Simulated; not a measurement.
**Bands of IrO2**

```
Ir O
1.0
     3.14454    0.00000    0.00000
    -1.57227    2.72326    0.00000
     0.00000    0.00000    5.12239
Ir O
1 2
Direct
  0.00000 0.00000 0.00000
  0.33333 0.66667 0.17494
  0.66667 0.33333 0.82506
```

Atom numbers follow the list: Ir1, O2, O3.

The structure comes from a relaxation in the same program, started in the CdI2 type, and has space group P-3m1. Whether it is a known phase or the ground state wasn't checked.

Spin polarisation is left out, and whether a magnetic state lies lower isn't shown here.

No spin–orbit coupling, which matters for the heavy atoms here.

Method: DFT, PBE, all-electron LAPW, scalar-relativistic.

Numerical set-up: a Γ-centred 14×14×8 k mesh, Fermi–Dirac smearing of 0.05 eV, basis error target 0.5 meV/atom, no spin polarisation.

Points in fractions of the reciprocal vectors of this cell: Γ (0, 0, 0), M (0.5, 0, 0), K (0.333, 0.333, 0), A (0, 0, 0.5), L (0.5, 0, 0.5), H (0.333, 0.333, 0.5). The path joins them by straight lines in the order Γ–M–K–Γ–A–L–H–A–L; legs that retrace an earlier one aren't tabulated. Energies are in eV from the Fermi level.

**Question.** List the levels at H between -20 and 10 eV.

**Answer.** -18.90 (×2), -6.65 (×2), -6.53, -4.28 (×2), -3.61, -1.70, -0.05 (×2), 2.96 (×2), 9.57.

**Question.** List the levels at K between -20 and 10 eV.

**Answer.** -18.90 (×2), -6.60 (×2), -6.58, -4.33 (×2), -3.52, -1.79, -0.05 (×2), 2.87 (×2).

**Question.** List the levels at L between -20 and 10 eV.

**Answer.** -19.26, -18.64, -8.00, -6.49, -5.12, -4.55, -4.21, -2.79, -1.30, -1.04, -0.58, 2.64, 3.93, 8.66, 9.87.

**Question.** What is the band gap?

**Answer.** none: with an odd electron count and no spin polarisation the bands can't all be full, a metal in this set-up (spin order or a larger cell could open a gap).

The run behind this (3 atoms in its input) took 3.1 min of wall time on one thread (processor not recorded). Launch command: `dft run input.yaml --threads 1 --pin off --max-ram 3072MiB --backend cpu --events-out ev --progress --plain --runs-dir out`. The program was a development build.
